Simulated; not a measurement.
## A trial form of As4Se

Computed with DFT PBE, scalar-relativistic, plane waves, PAW. Cutoff 420 eV, Gaussian smearing, Γ-centred meshes. Cell and atoms relax first on a coarse mesh, the cell is then made exact in the group found at 0.06 to 0.08 Å, and last on a converged mesh; the steps can't lower the symmetry of their start. No spin polarisation.

This trial cell of As4Se was written down by chemical analogy (R-3m, No. 166). Its size is a guess.

Space group R-3m:H (No. 166). a = 3.800 Å, b = 3.800 Å, c = 28.300 Å, α = 90.00°, β = 90.00°, γ = 120.00°
```csv
atom,site,symmetry,x,y,z
As,6c,3m,0.3333,0.6667,0.2667
As,6c,3m,0.0000,0.0000,0.2100
Se,3a,-3m,0.0000,0.0000,0.0000
```

Formation energies are uncorrected and refer to the elements' standard structures at the same level.

Problem. Which structure results?

Solution. The symmetry stays R-3m (No. 166). The volume per atom shrinks by 10.8 %, from 23.6 to 21.0 Å³. The shortest distance goes from 2.72 Å (As–As) to 2.64 Å (As–As). The ratio c/a of the conventional cell changes by a factor of 0.85. Conventional cell: a = 3.857 Å, c = 24.496 Å. Around As on its first site lie 3 As at 2.64 Å and 3 Se at 2.84 Å; around As on its second site lie 3 As at 2.64 Å and 3 As at 2.86 Å; Se is surrounded by 6 As at 2.84 Å.

```xyz
5
Lattice="1.9284 1.1134 8.1652 -1.9284 1.1134 8.1652 0.0000 -2.2268 8.1652" Properties=species:S:1:pos:R:3 pbc="T T T"
As    0.0000    0.0000   14.5727
As    0.0000    0.0000    4.9835
As    0.0000    0.0000    9.9230
As    0.0000    0.0000   19.5122
Se    0.0000    0.0000    0.0000
```

Problem. How does it come out in energy, and is it a metal?

Solution. The formation energy is +0.09 eV/atom. The gap on the 12×12×12 mesh of the 5-atom cell is 0 eV (a metal).

A positive value: parting into the elements would lower its energy.

The last run used Gaussian smearing of 0.10 eV. The reference forms of As and Se are held partly by dispersion forces, which this level lacks. Symmetry constrained the relaxation, so the result can be a saddle point. Another cell of the same search, in C2/m, lies 17 meV/atom lower, so this cell isn't the stable form at this level.

Cost: 3 of the runs behind this (PBE cell relaxation; inputs of 5 atoms) took 22 s to 3.1 min of wall time each, on one thread of Intel Xeon 6975P-C (Granite Rapids). Launch command: `dft run input.yaml --threads 1 --pin off --max-ram 2560MiB --backend cpu --events-out ev --progress --plain --runs-dir out`. The hosts were shared, so the times are rough. The program was a development build.
